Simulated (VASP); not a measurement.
From an unnamed-code input to VASP: MgF$_{2}$ (distorted fluorite)

Unnamed-code input

```yaml
crystal:
  lattice:
    - [0.0678, 2.4984, 2.4266]
    - [2.5068, 0.058, 2.4364]
    - [2.5401, 2.5415, 0.0248]
  atoms:
    - { symbol: Mg, position: [0.0237, 0.941, 0.0517] }
    - { symbol: F, position: [0.2409, 0.243, 0.3073] }
    - { symbol: F, position: [0.7637, 0.6937, 0.8057] }
kpoints:
  mp_grid: { grid: [8, 8, 8] }
hamiltonian:
  xc: pbe
scf:
  occupations: { method: fermi_dirac, width: 0.02 }
  n_extra_bands: 4
output:
  forces: true
  stress: true
  eigenvalues: true
```

Which VASP files do the same job?



INCAR

```
ISMEAR = -1
LCHARG = .FALSE.
NELM = 120
PREC = Accurate
NSW = 0
EDIFF = 1E-7
IBRION = -1
LASPH = .TRUE.
LREAL = .FALSE.
SIGMA = 0.02
LWAVE = .FALSE.
ISIF = 2
ENCUT = 520
NBANDS = 15
GGA = PE
```

KPOINTS

```
KPOINTS created by Atomic Simulation Environment
0
Gamma
8 8 8
0 0 0
```

POSCAR

```
Mg F
 1.0000000000000000
     0.0678000000000000    2.4984000000000002    2.4266000000000001
     2.5068000000000001    0.0580000000000000    2.4363999999999999
     2.5400999999999998    2.5415000000000001    0.0248000000000000
 Mg  F
   1   2
Cartesian
  2.4918288299999998  0.2451856300000000  2.3514449800000001
  1.4060581500000000  1.3969615100000001  1.1842341800000000
  3.8373045900000000  3.9959492300000004  3.5633064600000002
```

VASP ran with the recommended PBE PAW datasets (16 valence electrons in the cell). Other inputs would serve too.

|  | unnamed code | VASP |
| --- | --- | --- |
| gap between bands v and c on the k mesh | 6.26 eV | 6.22 eV |
| least direct gap on the k mesh | 6.86 eV | 6.82 eV |
| pressure | 6.5 GPa | 5.5 GPa |
| largest force | 1.21 eV/Å | 1.21 eV/Å |

Datasets and cutoffs are each program's own. VASP's cell holds 16 valence electrons and the unnamed code's 24. The unnamed code's stress includes a Pulay correction; VASP's doesn't.

Run time: the PBE single point behind this (3 atoms in its input) took 2.2 min on one MPI rank of Intel Xeon Platinum 8488C. The command was `mpirun -np 1 vasp_std`. The host was shared, so the time is rough.
